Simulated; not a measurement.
**6 guesses for Ba₄Nb and where they end**

All numbers below come from DFT PBE, scalar-relativistic, plane waves, PAW. All cells share a 420 eV cutoff and Γ-centred k meshes spaced about 0.3 Å⁻¹ or finer (0.25 for metals, 2π included). Collinear spin in cells that started with moments and kept them past the coarse steps, no spin elsewhere.

Each guess was relaxed in cell and atoms at zero pressure, within the symmetry of its start. All energies are static (0 K, no zero-point motion). Coordination counts all near atoms (those within 1.25 times the shortest distance at each site; a plus sign parts nearer from farther groups; a slash parts the counts of unlike sites).

```tsv
guess	made from	start group	V start (Å³/atom)	end group	V end (Å³/atom)	coordination at the end	gap on mesh (eV)	largest moment (μB)	E over the lowest end (meV/atom)
1	random cell	P4/mmm	34.2	P4/mmm	51.4	Ba 8, Nb 10	0	0.9	83
2	SnI4 type	P-43m	35.9	?	?	?	?	?	?
3	random cell	Pm-3m	33.5	Pm-3m	50.4	Ba 2/12+8, Nb 6	0	0.0	26
4	OsCl4 type	Cmmm	29.8	Cmmm	53.6	Ba 1/2+2, Nb 6	0	1.5	29
5	PbF4 type	I4/mmm	30.8	I4/mmm	50.7	Ba 1/2, Nb 6	0	1.3	0
6	SiF4 type	I-43m	42.3	I-43m	50.6	Ba 1, Nb 4	0	-	122
```

Guess 2 as it starts:

Space group P-43m (No. 215). a = 5.640 Å, b = 5.640 Å, c = 5.640 Å, α = 90.00°, β = 90.00°, γ = 90.00°
| atom | site | symmetry | x | y | z |
| --- | --- | --- | --- | --- | --- |
| Ba | 4e | .3m | 0.2500 | 0.2500 | 0.2500 |
| Nb | 1a | -43m | 0.0000 | 0.0000 | 0.0000 |

Q: Predict the end of this guess and its energy over the lowest end.

A: It ends in space group P-43m (No. 215), with a = 6.155 Å, 46.6 Å³/atom and no gap, without spin. It lies 121 meV/atom over the lowest end, above guess 1 and within the noise of guess 6. Counting all near atoms, this end has Ba 1, Nb 4 and the lowest (guess 5) has Ba 1/2, Nb 6.

```
Ba Nb
1.0
     6.15497    0.00000    0.00000
     0.00000    6.15497    0.00000
     0.00000    0.00000    6.15497
Ba Nb
4 1
Direct
  0.25522 0.25522 0.25522
  0.74478 0.74478 0.25522
  0.25522 0.74478 0.74478
  0.74478 0.25522 0.74478
  0.00000 0.00000 0.00000
```

The zero of energy is the elements' standard structures at the same level; no fitted shifts are applied.

Q: Is the lowest end bound against the elements?

A: No: its formation energy is +0.61 eV/atom. It can't be a ground state, since the elements alone are lower.

For metals, differences of a few meV/atom aren't resolved. Another magnetic order may lie lower. With atoms moved at random, Pm-3m came back. Without a clear test, and held by symmetry: I4/mmm, Cmmm, P4/mmm, P-43m and I-43m. A lower structure may well exist outside this small set. Some structure types and database cells were kept out of the candidates from the start, so a known form may be missing.

Time and hardware: 12 of the runs behind this (PBE cell relaxation; inputs of 5 atoms) needed 13 s to 7.7 min of wall time each (median 55 s), on one thread of Intel Xeon Platinum 8259CL (Skylake/Cascade Lake). Launch command: `dft run input.yaml --threads 1 --pin off --max-ram 2560MiB --backend cpu --events-out ev --progress --plain --runs-dir out`. The hosts were shared, and the program was a development build.
